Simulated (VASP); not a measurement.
**From VASP inputs to the unnamed code: CaSe (strained zincblende)**

INCAR

```
NELM = 120
IBRION = -1
PREC = Accurate
ALGO = Normal
NBANDS = 15
METAGGA = R2SCAN
LCHARG = .FALSE.
ENCUT = 520
LREAL = .FALSE.
LASPH = .TRUE.
EDIFF = 1E-7
SIGMA = 0.01
LWAVE = .FALSE.
NSW = 0
ISIF = 2
ISMEAR = 0
```

KPOINTS

```
KPOINTS created by Atomic Simulation Environment
0
Gamma
6 6 6
0 0 0
```

KPOINTS_OPT

```
special points
7
Reciprocal
0.0000000000 0.0000000000 0.0000000000 1
-0.5000000000 -0.5000000000 0.0000000000 1
-0.3750000000 -0.3750000000 0.2500000000 1
-0.3750000000 0.0000000000 0.3750000000 1
0.0000000000 0.0000000000 0.5000000000 1
-0.5000000000 -0.2500000000 0.2500000000 1
-0.2625000000 0.0000000000 0.2625000000 1
```

POSCAR

```
Ca Se
 1.0000000000000000
    -0.2225753366000000    3.2048942523999999    3.2048942523999999
     3.2048942523999999   -0.2225753366000000    3.2048942523999999
     3.2048942523999999    3.2048942523999999   -0.2225753366000000
 Ca  Se
   1   1
Cartesian
 -0.0487400218221990 -0.0487400218221989 -0.0487400218221990
  1.5955433138721988  1.5955433138721988  1.5955433138721988
```

VASP ran with the recommended PBE PAW datasets (16 valence electrons in the cell).

Q: Write an unnamed-code input for this cell and level of theory.

A: 

```yaml
crystal:
  lattice:
    - [-0.2225753366, 3.2048942524, 3.2048942524]
    - [3.2048942524, -0.2225753366, 3.2048942524]
    - [3.2048942524, 3.2048942524, -0.2225753366]
  atoms:
    - { symbol: Ca, position: [-0.0078775404, -0.0078775404, -0.0078775404] }
    - { symbol: Se, position: [0.2578775404, 0.2578775404, 0.2578775404] }
kpoints:
  mp_grid: { grid: [6, 6, 6] }
  band_path:
    path:
      - [0.0, 0.0, 0.0]
      - [-0.5, -0.5, 0.0]
      - [-0.375, -0.375, 0.25]
      - [-0.375, 0.0, 0.375]
      - [0.0, 0.0, 0.5]
      - [-0.5, -0.25, 0.25]
      - [-0.2625, 0.0, 0.2625]
    npoints: 1
hamiltonian:
  xc: r2scan
scf:
  occupations: { method: fixed }
  n_extra_bands: 4
output:
  forces: true
  stress: true
  eigenvalues: true
```

Other inputs would serve too.

```json
{"": "gap between bands v and c", "VASP": "3.32 eV", "unnamed code": "3.33 eV"}
{"": "least direct gap", "VASP": "3.32 eV", "unnamed code": "3.33 eV"}
{"": "pressure", "VASP": "-1.1 GPa", "unnamed code": "-1.3 GPa"}
```

The two codes use different PAW datasets and cutoffs. VASP's cell holds 16 valence electrons and the unnamed code's 26. The unnamed code's stress includes a Pulay correction; VASP's doesn't.

The r2SCAN single point behind this (2 atoms in its input) took 3.3 min of wall time on one MPI rank of Intel Xeon Platinum 8488C. The command was `mpirun -np 1 vasp_std`. The host was shared with other jobs.
